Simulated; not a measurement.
## RaS, relaxed from a CuPt-type start to space group Fm-3m (read at 0.02 Å)

Method: PBE, scalar-relativistic; no spin polarisation; PAW, 600 eV, Γ-centred 6×6×6 mesh, 0.05 eV Gaussian smearing. The datasets are the program's generated set soft_2.

```
Ra S
1.0
     2.34121    1.35170    3.83013
    -2.34121    1.35170    3.83013
     0.00000   -2.70339    3.83013
Ra S
1 1
Direct
  0.50000 0.50000 0.50000
  0.00000 0.00000 0.00000
```

This is a trial structure: the heavier alkaline earths' oxides and chalcogenides take the rock-salt structure.

The geometry was relaxed with PBE and stays fixed; the gap of the first row includes a band path, the others are on their meshes. A negative pressure means that the level wants a smaller cell.

```tsv
level	k-mesh	gap (eV)	P (GPa)	rough cost (core-min)
PBE	6×6×6	2.44	0.0	–
```

Question: Give the gap and the pressure for PBE with spin–orbit coupling (6×6×6).

Answer: Gap 2.26 eV, pressure -0.1 GPa; cost about 70 core-seconds.

Question: What do the gap and the pressure become under LDA (6×6×6)?

Answer: Gap 2.23 eV, pressure -2.9 GPa; cost of the order of 11 core-seconds.

Question: What do the gap and the pressure become under PBEsol (6×6×6)?

Answer: Gap 2.31 eV, pressure -1.7 GPa; cost roughly 9 core-seconds.

Question: Give the gap and the pressure for r²SCAN (6×6×6).

Answer: Gap 2.78 eV, pressure -0.1 GPa; cost about 20 core-seconds.

**Reading the ladder.**

To first order a pressure P at this geometry moves the equilibrium volume by ΔV/V ≈ P/B0, with B0 = 38 GPa from PBE's equation of state: PBE with spin–orbit coupling −0.12/38.3 = −0.3 %, about 36.3 Å³/atom; PBEsol −1.75/38.3 = −4.6 %, about 34.7 Å³/atom; LDA −2.85/38.3 = −7.4 %, about 33.7 Å³/atom (from 36.36). These are estimates, not relaxations, and those over 6 % overshoot where the cell shrinks, since it stiffens.

The pressures rise from LDA over PBEsol to PBE. The gradient terms favour an uneven density and so weaken the binding; PBEsol's are smaller than PBE's, and LDA has none.

Spin–orbit coupling narrows the gap on the mesh by 0.18 eV: it mixes and splits the levels near the band edges, and the outer parts move into the gap.

Semilocal functionals underestimate band gaps, commonly by a third or more.

Pressures are a third of the stress tensor's trace; costs are rough, on shared cores (AMD EPYC 7R43 64-Core Processor (Zen 3)).
